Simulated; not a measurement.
## Structure search for Zr3SiO

Level of theory: DFT PBE, scalar-relativistic, plane waves, PAW. All cells share a 420 eV cutoff and Γ-centred k meshes spaced at most about 0.3 Å⁻¹ (about 0.25 or finer for metals, 2π included). No spin polarisation.

The zero of energy is the elements' standard structures at the same level (O₂ as a molecule); no fitted shifts are applied.

All energies are static (0 K, no zero-point motion). The comparison covers the computed candidates alone.

Invented guesses were relaxed alike, and ends that match in structure were merged. ΔE counts from the first row. Coordination counts Si or Zr atoms around O (for each partner element, those within 1.25 times its shortest distance or 1.15 times the sum of covalent radii, where it is the nearest in units of that sum or under 1.3; the shortest distance is added where it is long for a bond). The ends were matched against large subsets of the Crystallography Open Database and the Materials Project, so a missing match doesn't prove that a structure is unreported.

```
#         reached from             type and space group  atoms  Å³/atom     coordination  ΔE (meV/atom)  gap on mesh (eV)  in databases
1  La3TlC type (Pm-3m)  antiperovskite, Pm-3m (No. 221)      5     17.0              O 6              0              0.00      no match
2          random cell                 P4/mmm (No. 123)      5     19.1              O 4            283              0.00      no match
3   BaTiO3 type (P4mm)                    P4mm (No. 99)      5     25.4              O 4            655              0.00      no match
4  LaNiO3 type (Pm-3m)  antiperovskite, Pm-3m (No. 221)      5     23.9  O 12 from 3.5 Å           1819              0.00      no match
```

The lowest: Space group Pm-3m (No. 221), cubic, a = 4.395 Å. Zr has 2 O at 2.20 Å, 4 Si at 3.11 Å and 8 Zr at 3.11 Å; Si has 12 Zr at 3.11 Å; O is surrounded by 6 Zr at 2.20 Å. Its energy over the elements is −1.15 eV/atom. Whether it is stable depends on the other phases of the system, which aren't compared here. An observed structure of this formula, if there is one, may be missing.

Space group Pm-3m (No. 221). a = 4.395 Å, b = 4.395 Å, c = 4.395 Å, α = 90.00°, β = 90.00°, γ = 90.00°
```
atom  site  symmetry       x       y       z
  Zr    3c    4/mm.m  0.5000  0.0000  0.5000
  Si    1a      m-3m  0.0000  0.0000  0.0000
   O    1b      m-3m  0.5000  0.5000  0.5000
```

The second: Space group P4/mmm (No. 123), tetragonal, a = 3.058 Å, c = 10.186 Å. Zr on a site of symmetry 4/mmm is surrounded by 4 O at 2.16 Å, 4 Zr at 3.06 Å and 2 Zr at 3.30 Å; around Zr on a site of symmetry 4mm lie 4 Si at 2.81 Å, 4 Zr at 3.06 Å, 1 Zr at 3.30 Å and 1 Zr at 3.58 Å; around Si lie 8 Zr at 2.81 Å and 4 Si at 3.06 Å; O is surrounded by 4 Zr at 2.16 Å. Counting Si or Zr atoms around O, the first has O 6 and the second has O 4. Cells relaxed within their symmetry can be saddle points. Some types were kept out of the candidates beforehand, so the set may lack a known form.
